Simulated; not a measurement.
Theory: DFT PBE, scalar-relativistic, plane waves, PAW. All cells share a 420 eV cutoff and Γ-centred k meshes spaced at most about 0.3 Å⁻¹ (2π included). No spin polarisation.

Temperature and zero-point effects are left out.

Two forms of CsZnSbO3 were relaxed alike.

A. Space group P1 (No. 1), triclinic, a = 4.104 Å, b = 5.135 Å, c = 7.625 Å, α = 90.2°, β = 104.6°, γ = 113.5°. Cs has 2 O at 2.89–2.90 Å, 2 O at 3.21–3.24 Å, 1 O at 3.50 Å, 1 Zn at 3.86 Å, 3 Sb at 4.06–4.15 Å, 2 Cs at 4.10 Å and 2 Zn at 4.13–4.25 Å; around Zn lie 1 O at 1.93 Å, 2 O at 2.13 Å, 1 Sb at 2.63 Å, 2 Sb at 3.13–3.14 Å, 2 O at 3.64 Å and 1 Cs at 3.86 Å; Sb has 1 O at 1.90 Å, 3 O at 2.05–2.10 Å, 1 Zn at 2.63 Å, 2 Zn at 3.13–3.14 Å, 2 O at 3.81 Å, 3 Cs at 4.06–4.15 Å and 2 Sb at 4.10 Å; around O on its first site lie 1 Sb at 1.90 Å, 2 O at 2.88 Å, 2 Cs at 2.89–2.90 Å and 1 Cs at 3.21 Å; around O on its second site lie 1 Sb at 2.05 Å, 2 Zn at 2.13 Å, 2 O at 2.62 Å and 1 Cs at 3.24 Å; 1 more site not described.

B. Space group R3m (No. 160), trigonal, a = 6.280 Å, c = 12.050 Å. Cs has 9 O at 3.33–3.38 Å, 3 Sb at 3.63 Å, 3 Zn at 3.80 Å and 1 Sb at 3.88 Å; around Zn lie 3 O at 1.92 Å, 1 Sb at 3.01 Å, 3 Sb at 3.76 Å and 3 Cs at 3.80 Å; Sb has 3 O at 1.96 Å, 1 Zn at 3.01 Å, 3 O at 3.60 Å, 3 Cs at 3.63 Å, 3 Zn at 3.76 Å and 1 Cs at 3.88 Å; around O lie 1 Zn at 1.92 Å, 1 Sb at 1.96 Å, 2 O at 2.96 Å, 2 O at 3.32 Å and 3 Cs at 3.33–3.38 Å.

Question: Which is lower in energy, and by how much?

Answer: B is lower, by 111 meV/atom. A has space group P1 (No. 1), 23.6 Å³/atom and a gap of 1.80 eV on its mesh; B has space group R3m (No. 160), 22.9 Å³/atom and a gap of 1.93 eV. Counting O atoms around Cs, Sb and Zn (those within 1.25 times the shortest such distance or 1.15 times the sum of covalent radii; a plus sign parts nearer from farther groups), A has Cs 2+3, Zn 1+2, Sb 4 and B has Cs 9, Zn 3, Sb 3. The denser one is the lower, and pressure would at first widen the difference. Both come from invented guesses. The lowest form computed isn't among them: it has space group P1 (No. 1), 28.1 Å³/atom and lies 62 meV/atom below the best shown.

Spin–orbit coupling, which can matter for Sb, is left out. Kohn–Sham gaps at this level usually fall short of measured ones. The missing spin–orbit coupling can work the other way here. Cells relaxed within their symmetry can be saddle points. Some candidate types were left out of the draw beforehand, so a known form may be missing.
